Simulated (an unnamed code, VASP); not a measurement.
This is a calculation of ZrN for VASP 6.6.1.

INCAR

```
PREC = Accurate
ENCUT = 520
EDIFF = 1E-7
ISMEAR = -1
SIGMA = 0.05
LREAL = F
LASPH = T
NELM = 60
ALGO = Normal
ISIF = 2
LWAVE = F
LCHARG = F
GGA = PE
NBANDS = 16
```

File KPOINTS:

```
regular mesh
0
Gamma
  10 10 9
```

Contents of POSCAR:

```
ZrN
1.0
    3.1155880905      0.0000000000      0.0000000000
   -1.5577940453      2.6981785111      0.0000000000
    0.0000000000      0.0000000000      2.8991008863
Zr N
1 1
Direct
    0.6666700000      0.3333300000      0.0000000000
    0.3333300000      0.6666700000      0.5000000000
```

Potentials or basis: VASP PAW PBE potentials, release 64 (Zr_sv, N).

The run is started by

```sh
$ cat potpaw_PBE.64/Zr_sv/POTCAR potpaw_PBE.64/N/POTCAR > POTCAR
$ mpirun -np 1 vasp_std > vasp.out
```

Problem. Set up the same calculation for the unnamed code. Potentials there: unnamed-code PAW.

Solution. As run (the cutoff follows the program's own potentials):

input.yaml

```yaml
crystal:
  lattice:
    - [3.1155880905, 0.0, 0.0]
    - [-1.5577940453, 2.6981785111, 0.0]
    - [0.0, 0.0, 2.8991008863]
  atoms:
    - { symbol: Zr, position: [0.66667, 0.33333, 0.0] }
    - { symbol: "N", position: [0.33333, 0.66667, 0.5] }
hamiltonian:
  xc: pbe
  pseudopotentials: { kind: paw }
kpoints:
  mp_grid: { grid: [10, 10, 9] }
scf:
  occupations: { method: fermi_dirac, width: 0.05 }
output:
  forces: true
  stress: true
  eigenvalues: true
```

Potentials or basis: unnamed-code PAW.

Launch:

```sh
$ dft run input.yaml --threads 1 --pin off --max-ram 3584MiB --backend cpu --events-out ev --progress --plain --runs-dir out
```

Both were run:

|  | VASP | unnamed code | unnamed code less VASP |
| --- | --- | --- | --- |
| gap on the k mesh at the Fermi level (eV) | none | none | - |
| pressure (GPa) | 5.0 | 4.8 | -0.26 |
| largest component of the traceless stress (GPa) | 0.20 | 0.15 | -0.043 |

A gap of «none» marks a metal or a gap that the smearing closes.

Caveats: the pressure holds a Pulay correction of +0.4 GPa for the finite cutoff (unnamed code).

Cost of the runs:

|  | VASP | unnamed code |
| --- | --- | --- |
| wall time | not given | 1.3 s |
| run on | 1 core | 1 thread |
| processor | Intel Xeon 6975P-C (Granite Rapids) | Intel Xeon at 2.3 GHz |
| launch command | `mpirun -np 1 vasp_std > vasp.out` | `dft run input.yaml --threads 1 --pin off --max-ram 3584MiB --backend cpu --events-out ev --progress --plain --runs-dir out` |

Each run was timed once on a shared host, so it is rough. A time includes anything else that the run computed. The unnamed code was a development build.
